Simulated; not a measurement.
## How an unstable BaBe2 structure lowers its energy

Level of theory: DFT PBE, scalar-relativistic, plane waves, PAW. All cells share a 420 eV cutoff and Γ-centred k meshes spaced at most 0.3 Å⁻¹ (0.19 for metals, 2π included).

The start was the cubic Laves (C15) type (Fd-3m, No. 227), relaxed within its symmetry. A cell of 6 atoms (1 times the primitive one) was then disturbed at random, relaxed without symmetry and relaxed once more on a fine mesh. For metals, differences of a few meV/atom aren't resolved.

Before:

```cif
data_structure
_symmetry_space_group_name_H-M 'Fd-3m:1'
_symmetry_Int_Tables_number 227
_cell_length_a 7.9131
_cell_length_b 7.9131
_cell_length_c 7.9131
_cell_angle_alpha 90.000
_cell_angle_beta 90.000
_cell_angle_gamma 90.000
_cell_volume 495.49
loop_
_atom_site_label
_atom_site_type_symbol
_atom_site_symmetry_multiplicity
_atom_site_Wyckoff_symbol
_atom_site_fract_x
_atom_site_fract_y
_atom_site_fract_z
_atom_site_occupancy
Ba1 Ba 8 b 0.00000 0.00000 0.50000 1
Be1 Be 16 c 0.12500 0.12500 0.12500 1
```

After:

Space group C2/c (No. 15). a = 7.279 Å, b = 9.581 Å, c = 4.247 Å, α = 90.00°, β = 101.52°, γ = 90.00°
```json
{"atom": "Ba", "site": "4e", "symmetry": "2", "x": "0.5000", "y": "0.1850", "z": "0.7500"}
{"atom": "Be", "site": "8f", "symmetry": "1", "x": "0.1287", "y": "0.0114", "z": "0.9194"}
```

Is this a distortion of the same structure or a reconstruction, and what lowers the energy?

A reconstruction, from Fd-3m (No. 227) to C2/c (No. 15). Each Ba has on average 8 Ba contacts in place of 4, longer on average (3.43 → 4.28 Å); each Ba has on average 10 Be contacts in place of 12, longer on average (3.28 → 3.50 Å); Be–Be bonds form, at 2.12 Å.

What does it gain?

440 meV/atom, with the volume going from 20.65 to 24.18 Å³/atom. Against the elements the energy goes from 0.74 to 0.30 eV/atom, so the compound stays hypothetical.

Cost: 4 runs of about 12 core-minutes in all, on Intel Xeon 6975P-C (Granite Rapids) (shared hosts).